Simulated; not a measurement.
All numbers below come from DFT PBE, scalar-relativistic, plane waves, PAW. All cells share a 420 eV cutoff and Γ-centred k meshes spaced about 0.3 Å⁻¹ or finer (0.25 for metals, 2π included). No spin polarisation.

All energies are static (0 K, no zero-point motion).

Two relaxed structures of BaZr2O3:

A.

Space group I4mm (No. 107). a = 4.099 Å, b = 4.099 Å, c = 12.687 Å, α = 90.00°, β = 90.00°, γ = 90.00°
```
atom  site  symmetry       x       y       z
  Ba    2a       4mm  0.0000  0.0000  0.0105
  Zr    2a       4mm  0.5000  0.5000  0.2163
  Zr    2a       4mm  0.0000  0.0000  0.3057
   O    2a       4mm  0.0000  0.0000  0.4592
   O    4b      2mm. 0.5000  0.0000  0.1866
```

B.

Space group P-3m1 (No. 164). a = 3.386 Å, b = 3.386 Å, c = 8.705 Å, α = 90.00°, β = 90.00°, γ = 120.00°
```csv
atom,site,symmetry,x,y,z
Ba,1a,-3m.,0.0000,0.0000,0.0000
Zr,2d,3m.,0.3333,0.6667,0.3598
O,1b,-3m.,0.0000,0.0000,0.5000
O,2d,3m.,0.6667,0.3333,0.2268
```

Question: Which form is favoured at zero pressure, and by what margin per atom?

Answer: A is lower, by 50 meV/atom. A has space group I4mm (No. 107), 17.8 Å³/atom and no gap on its mesh; B has Ba and Zr ordered on rock salt sites, space group P-3m1 (No. 164), 14.4 Å³/atom and no gap. Counting O atoms around Ba and Zr (those within 1.25 times the shortest such distance or 1.15 times the sum of covalent radii; a plus sign parts nearer from farther groups; a slash parts the counts of unlike sites), A has Ba 8, Zr 4/1+4 and B has Ba 6, Zr 6. The lower one is the more open, so pressure narrows the difference. Both come from trial cells of a structure search, whose lowest cell (Cmcm, 17.9 Å³/atom) lies 78 meV/atom below the lower of the two.

Trial moments fell under 0.15 μB along the way in I4mm and P-3m1; another start might hold them. Cells relaxed within their symmetry can be saddle points. Some types were kept out of the candidates beforehand, so the set may lack a known form.

A is favoured over B at zero pressure, but it isn't the ground state, since the search found a Cmcm cell 78 meV/atom lower still. The likely handicap of B is size mismatch. Its rock-salt-type stacking makes Ba and Zr layers share one in-plane repeat of 3.386 Å, which suits Zr but crowds the much larger Ba ions sideways. A gives Ba eight oxygen neighbours and a wider net, at the cost of fewer or more uneven Zr–O contacts.

Charge balance leaves Zr divalent on average, so d electrons remain after the Zr–O bonds are formed. This fits the absence of a gap in both forms, and Zr–Zr bonding probably helps to hold these reduced frameworks together. The large volume difference against a margin of only 50 meV/atom suggests that moderate compression could put B below A. The composition also equals BaZrO3 plus Zr metal, a probable decomposition route against which neither form has been tested.

Wall time of the runs, where recorded: PBE single point (2 runs, 6 atoms), 11 to 40 s each on one thread; PBE cell relaxation (3 runs, 6 to 12 atoms), 68 s to 5.5 min each on 1 to 4 threads. They ran on Arm Neoverse V2. Launch command of the longest: `dft run input.yaml --threads 1 --pin off --max-ram 2560MiB --backend cpu --events-out ev --progress --plain --runs-dir out`. This isn't a like-for-like benchmark. The hosts were shared with other jobs. The program was a development build.
